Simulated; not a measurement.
**Trial structures of Zr3SiF2: starts and ends**

Level of theory: DFT PBE, scalar-relativistic, plane waves, PAW. Settings: cutoff 420 eV, Γ-centred meshes spaced at most about 0.3 Å⁻¹, and about 0.25 Å⁻¹ or finer for metals (2π included), Gaussian smearing. No spin polarisation in the final relaxations.

Each guess was relaxed in cell and atoms at zero pressure, within the symmetry of its start. Temperature and zero-point effects are left out. Coordination counts F atoms around Si and Zr (those within 1.25 times the shortest such distance or 1.15 times the sum of covalent radii; a plus sign parts nearer from farther groups; the shortest distance is added where it is long for a bond; a slash parts the counts of unlike sites).

```tsv
guess	made from	start group	V start (Å³/atom)	end group	V end (Å³/atom)	coordination at the end	gap on mesh (eV)	E over the lowest end (meV/atom)
1	Hf2Cr3Si type	P6_3/mmc	14.8	P6_3/mmc	22.9	Zr 2, Si 6 from 3.7 Å	0	385
2	random cell	P6/mmm	17.3	?	?	?	?	?
3	Ti3NbAl2 type	P-3m1	16.4	P-3m1	17.1	Zr 1/6, Si 12 from 4.1 Å	0	0
4	SmSi2Rh3 type	P6/mmm	14.6	P6/mmm	16.9	Zr 4, Si 6 from 3.3 Å	0	698
5	Zr2Al3Zn type	R-3m	16.1	R-3m	22.7	Zr 2, Si 2+6 from 3.3 Å	0	453
```

Guess 2 as it starts:

```cif
data_structure
_symmetry_space_group_name_H-M 'P6/mmm'
_symmetry_Int_Tables_number 191
_cell_length_a 4.5347
_cell_length_b 4.5347
_cell_length_c 5.8449
_cell_angle_alpha 90.000
_cell_angle_beta 90.000
_cell_angle_gamma 120.000
_cell_volume 104.09
loop_
_atom_site_label
_atom_site_type_symbol
_atom_site_symmetry_multiplicity
_atom_site_Wyckoff_symbol
_atom_site_fract_x
_atom_site_fract_y
_atom_site_fract_z
_atom_site_occupancy
Zr1 Zr 2 d 0.33333 0.66667 0.50000 1
Zr2 Zr 1 b 0.00000 0.00000 0.50000 1
Si1 Si 1 a 0.00000 0.00000 0.00000 1
F1 F 2 c 0.33333 0.66667 0.00000 1
```

Problem. Fill in the missing row: what does this guess relax into, and where does it rank?

Solution. It ends in space group P6/mmm (No. 191), with a = 5.438 Å, c = 4.627 Å, 19.7 Å³/atom and no gap. It lies 0.79 eV/atom over the lowest end, above guess 4 and so the highest of the set. The shortest distance is 2.31 Å (Zr–F and Zr–Si) in this end and 2.22 Å (Zr–F) in the lowest (guess 3).

```yaml
crystal:
  lattice:
    - [5.43788, 0.00000, 0.00000]
    - [-2.71894, 4.70934, 0.00000]
    - [0.00000, 0.00000, 4.62691]
  atoms:
    - { symbol: Zr, position: [0.33333, 0.66667, 0.50000] }
    - { symbol: Zr, position: [0.66667, 0.33333, 0.50000] }
    - { symbol: Zr, position: [0.00000, 0.00000, 0.50000] }
    - { symbol: Si, position: [0.00000, 0.00000, 0.00000] }
    - { symbol: F, position: [0.33333, 0.66667, 0.00000] }
    - { symbol: F, position: [0.66667, 0.33333, 0.00000] }
```

Formation energies are uncorrected and refer to the elements' standard structures at the same level (F₂ as a molecule).

Problem. Is the lowest end bound against the elements?

Solution. Yes: its formation energy is −1.46 eV/atom. A negative formation energy is needed for stability but isn't enough: competing phases decide.

A magnetic state wasn't ruled out in cells without spin, among them P6_3/mmc. Cells relaxed within their symmetry can be saddle points. A lower structure may well exist outside this small set. Some candidate types were left out of the draw beforehand, so a known form may be missing.

Cost: 5 of the runs behind this (PBE cell relaxation; inputs of 6 to 12 atoms) took 2.1 to 10 min of wall time each (median 6.1 min), on one thread of AMD EPYC 7R43 (Zen 3). Launch command: `dft run input.yaml --threads 1 --pin off --max-ram 2560MiB --backend cpu --events-out ev --progress --plain --runs-dir out`. The hosts were shared, and the program was a development build.
